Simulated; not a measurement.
The cell is an ordered 4-atom cell of GaBAs2 on the zincblende lattice (P-4m2); cell and atoms were relaxed with r2SCAN. The symmetry is P-4m2 (No. 115, tetragonal); a = 3.662 Å, c = 5.355 Å in the conventional setting, 17.95 Å³ an atom. B has 4 As at 2.16 Å; As has 2 B at 2.16 Å and 2 Ga at 2.39 Å; Ga has 4 As at 2.39 Å.

```
B As Ga
1.0
     3.66157    0.00000    0.00000
     0.00000    3.66157    0.00000
     0.00000    0.00000    5.35475
B As Ga
1 2 1
Direct
  0.00000 0.00000 0.00000
  0.00000 0.50000 0.21397
  0.50000 0.00000 0.78603
  0.50000 0.50000 0.50000
```

3 runs of the program on this cell differ in the functional (and in the settings that go with it). Levels are in eV from each run's valence top; v1 is the last filled band, c1 the first empty one.

Run A, mean stress +2.5 GPa (compression positive):
```
point     v2     v1    c1    c2
    Γ   0.00   0.00  0.70  0.73
    X  -2.79  -0.96  1.75  3.77
    M  -3.76  -3.26  0.51  0.95
    Z  -1.40  -1.40  0.82  1.39
    R  -1.89  -0.80  0.68  1.29
    A  -4.52  -4.52  4.40  4.40
```

Run B, mean stress -0.2 GPa (compression positive):
```
point     v2     v1    c1    c2
    Γ   0.00   0.00  1.99  2.08
    X  -3.02  -1.08  3.24  5.20
    M  -4.13  -3.61  1.81  2.21
    Z  -1.54  -1.54  2.16  2.69
    R  -2.06  -0.91  2.02  2.76
    A  -4.97  -4.97  5.99  5.99
```

Run C, mean stress 0.0 GPa (compression positive):
```
point     v2     v1    c1    c2
    Γ   0.00   0.00  0.96  0.97
    X  -2.88  -1.02  2.03  4.15
    M  -3.91  -3.42  0.78  1.22
    Z  -1.47  -1.47  1.07  1.61
    R  -1.98  -0.86  0.92  1.67
    A  -4.68  -4.68  4.83  4.83
```

Problem. Match the runs to PBE, r2SCAN, PBE0.

Solution. A is PBE, B is PBE0, C is r2SCAN. In order of the gap: PBE 0.51, r2SCAN 0.78, PBE0 1.81 eV.

Note: simulated data, non-magnetic, for a generated structure that need not be the stable one.

Spin-orbit coupling is left out.

The stress of a hybrid is loosely converged in these runs.

The meshes of the hybrids are coarse, so their gaps aren't converged to the digits shown.

Wall times with 4 atoms in the input: PBE band structure, 11 s; r2SCAN single point, 19 s; PBE relaxation, 20 s; r2SCAN relaxation, 29 s; PBE0 single point, 2.6 min. They ran on 2 threads of Arm Neoverse V1. Launch command: `dft run input.yaml --threads 2 --pin off --max-ram 2211MiB --backend cpu --events-out ev --progress --plain --runs-dir out`. Each time covers all that its run computed. The hosts were shared, so the times are rough. The program was a development build.
